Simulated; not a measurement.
Input and output of a field-response calculation (clamped ions) on BaTi2PbO6 on the sites of tetragonal BaTiO3 (r2SCAN). The cell was relaxed beforehand with r2SCAN.

```yaml
crystal:
  lattice:
    - [3.9290549812, 0.0, 0.0]
    - [0.0, 7.8465807027, 0.0]
    - [0.0, 0.0, 4.2081943577]
  atoms:
    - { symbol: Ba, position: [0.5, 0.0, 0.4112833178] }
    - { symbol: Ti, position: [0.0, 0.7482230369, 0.8885630958] }
    - { symbol: O, position: [0.5, 0.7467017763, 0.9556046519] }
    - { symbol: O, position: [0.0, 0.0, 0.9388072091] }
    - { symbol: O, position: [0.0, 0.749219127, 0.4659793247] }
    - { symbol: Pb, position: [0.5, 0.5, 0.336742563] }
    - { symbol: Ti, position: [0.0, 0.2517769631, 0.8885630958] }
    - { symbol: O, position: [0.5, 0.2532982237, 0.9556046519] }
    - { symbol: O, position: [0.0, 0.5, 0.9728787852] }
    - { symbol: O, position: [0.0, 0.250780873, 0.4659793247] }
kpoints:
  mp_grid: { grid: [6, 4, 6] }
hamiltonian:
  xc: r2scan
scf:
  occupations: { method: fixed }
dielectric: {}
```

Some lines of the output have been replaced by numbered gaps.
```
Functional definition: r2SCAN
Crystal: 10 atoms, lattice volume = 129.737 Å³
Basis set: ecut = 500 eV, 3309 PW (Γ)
[1]
[2]
SCF converged after 11 iterations
Free energy (F): -26319.699337 eV
Fermi energy:    9.632338 eV
--- Dielectric response (ions clamped): 3 representative field directions + reference, inside a basis on a mesh of 144 k-points ---
  ε∞ (high-frequency dielectric tensor):
[3]
  Born effective charges Z* (e; rows j = field, columns β = displacement):
    site 0:
[4]
    site 1:
[5]
    site 2:
[6]
    site 3:
[7]
    site 4:
[8]
    site 5:
[9]
    site 6:
[10]
    site 7:
[11]
    site 8:
[12]
    site 9:
[13]
  ε∞ is read to err by 2.7e-2, Z* by 3.3e-2 e
```

Q: What stood in the gaps? They hold the Born charges, ε∞ (with the ionic part, where printed), the symmetry found, the band count.

A:
```
[1]
Bands: 52, of which v1, the nominal top of the filled ones, is band 42 counted from 1 (41 counted from 0)
[2]
Symmetry: 4 space group operations
[3]
        5.952539     0.000000     0.000000
        0.000000     5.897277     0.000000
        0.000000     0.000000     5.366108
[4]
         2.71061    0.00000    0.00000
         0.00000    2.98426    0.00000
         0.00000    0.00000    2.84909
[5]
         6.30123    0.00000    0.00000
         0.00000    6.29152   -0.05123
         0.00000   -0.26713    4.96659
[6]
        -5.16182    0.00000    0.00000
         0.00000   -2.31686    0.33765
         0.00000    0.23996   -2.02808
[7]
        -2.04380    0.00000    0.00000
         0.00000   -5.54761    0.00000
         0.00000    0.00000   -1.84748
[8]
        -1.97707    0.00000    0.00000
         0.00000   -1.95856   -0.20224
         0.00000   -0.18448   -4.13285
[9]
         3.69956    0.00000    0.00000
         0.00000    3.28553    0.00000
         0.00000    0.00000    3.51990
[10]
         6.30123    0.00000    0.00000
         0.00000    6.29152    0.05123
         0.00000    0.26713    4.96659
[11]
        -5.16182    0.00000    0.00000
         0.00000   -2.31686   -0.33765
         0.00000   -0.23996   -2.02808
[12]
        -2.69106    0.00000    0.00000
         0.00000   -4.75438    0.00000
         0.00000    0.00000   -2.13281
[13]
        -1.97707    0.00000    0.00000
         0.00000   -1.95856    0.20224
         0.00000    0.18448   -4.13285
```

The clamped-ion dielectric constant comes out as 5.95, 5.90 and 5.37 along x, y and z. Born charges, averaged over directions: Ba +2.85, Ti +5.85, O -3.19 to -2.69, Pb +3.50 e. The program notes that the ground state's band table doesn't vouch for all the bands that the response reads.

It took 100 s on 1 × NVIDIA H100 80GB HBM3 with 2 threads of AMD EPYC 7R13 Processor (Zen 3), with other jobs on the host, load about 0.9 per core; peak host memory 4.1 GiB.

The calculation is spin-unpolarised, and the structure need not be a phase that has been made.

Spin-orbit coupling is left out; in compounds of Pb, Bi, Tl or Hg it can lower a gap by up to about 1 eV, split its edges or invert the bands.
